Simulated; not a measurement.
Property card of a Be2Bi sheet

The cell was found from a structure generator's guess, not taken from experiment.

Method: DFT PBE, scalar-relativistic, plane waves, PAW. Cutoff 420 eV; k points 12×12×1 on the computed 3-atom cell (Γ-centred); Gaussian smearing, width 0.10 eV; no spin polarisation.

The sheet is periodic along a and b; c holds vacuum.

```xyz
3
Lattice="3.9006 0.0000 0.0000 -1.9503 3.3780 0.0000 0.0000 0.0000 26.6039" Properties=species:S:1:pos:R:3 pbc="T T F"
Be    0.0000    2.2520    6.9170
Be    1.9503    1.1260    6.9170
Bi    0.0000    0.0000    8.3195
```

The zero of energy is the elements' standard structures at the same level; no fitted shifts are applied.

```yaml
Layer_group: p6mm (No. 77)
In-plane_cell: a = 3.901 Å, b = 3.901 Å, γ = 120.0°
Area_per_atom: 4.39 Å²
Thickness_between_the_outermost_nuclei: 1.40 Å
Energy_over_the_elements: +0.88 eV/atom
Band_gap_over_mesh_and_path: none (metal or semimetal)
Density_of_states_at_the_Fermi_level: 3.6 states/eV per cell
Bader_charges_e: Be1 0.36, Be2 0.36, Bi3 -0.71
```

Levels along Γ–M–K–Γ, in eV from the Fermi level, sorted by energy at each point. Points in fractions of the primitive reciprocal vectors: Γ (0.000 0.000 0.000), M (0.500 0.000 0.000), K (0.333 0.333 0.000).
```csv
point,"k (1/Å, with 2π)",band 7,band 8,band 9,band 10,band 11,band 12
Γ,0.000,-4.75,-0.31,0.86,0.86,1.15,1.15
-,0.133,-4.71,-0.26,-0.15,0.20,1.45,1.86
-,0.266,-4.58,-1.47,-0.49,-0.11,1.36,2.68
-,0.399,-4.44,-2.67,-1.09,0.07,1.17,3.38
-,0.531,-4.57,-3.38,-1.56,0.12,1.12,3.33
-,0.664,-5.24,-3.31,-1.91,-0.11,1.33,2.81
-,0.797,-5.83,-3.04,-2.12,-0.43,1.53,2.71
M,0.930,-6.06,-2.90,-2.19,-0.59,1.56,2.83
-,1.007,-6.04,-2.93,-2.29,-0.57,1.73,2.72
-,1.083,-5.98,-3.10,-2.45,-0.51,2.14,2.42
-,1.160,-5.88,-3.46,-2.50,-0.41,1.99,2.68
-,1.237,-5.75,-3.92,-2.46,-0.28,1.52,3.17
-,1.314,-5.57,-4.38,-2.40,-0.10,1.07,3.55
-,1.390,-5.35,-4.79,-2.34,0.11,0.67,3.81
K,1.467,-5.10,-5.10,-2.31,0.36,0.36,3.92
-,1.620,-5.40,-4.50,-2.46,0.06,0.96,3.42
-,1.774,-5.20,-3.77,-2.84,0.15,1.68,2.66
-,1.927,-4.68,-3.16,-2.94,0.28,2.13,2.45
-,2.081,-4.39,-2.83,-2.00,0.18,1.88,2.89
-,2.234,-4.54,-1.71,-1.01,-0.05,1.75,2.56
-,2.387,-4.69,-0.31,-0.24,0.01,1.59,1.88
Γ,2.541,-4.75,-0.31,0.86,0.86,1.15,1.15
```

The last run used a 12×12×1 mesh for its 3-atom cell and Gaussian smearing of 0.10 eV. These runs have no spin–orbit coupling, which can matter for Bi.

Timing: one of the runs behind this, the PBE single point (3 atoms in its input), needed 70 s (wall time) on one thread of Arm Neoverse V2, with a peak memory of 0.5 GiB. Launch command: `dft run input.yaml --threads 1 --pin off --max-ram 2048MiB --backend cpu --events-out ev --progress --plain --runs-dir out`. The host was shared, so the time is rough. The program was a development build.
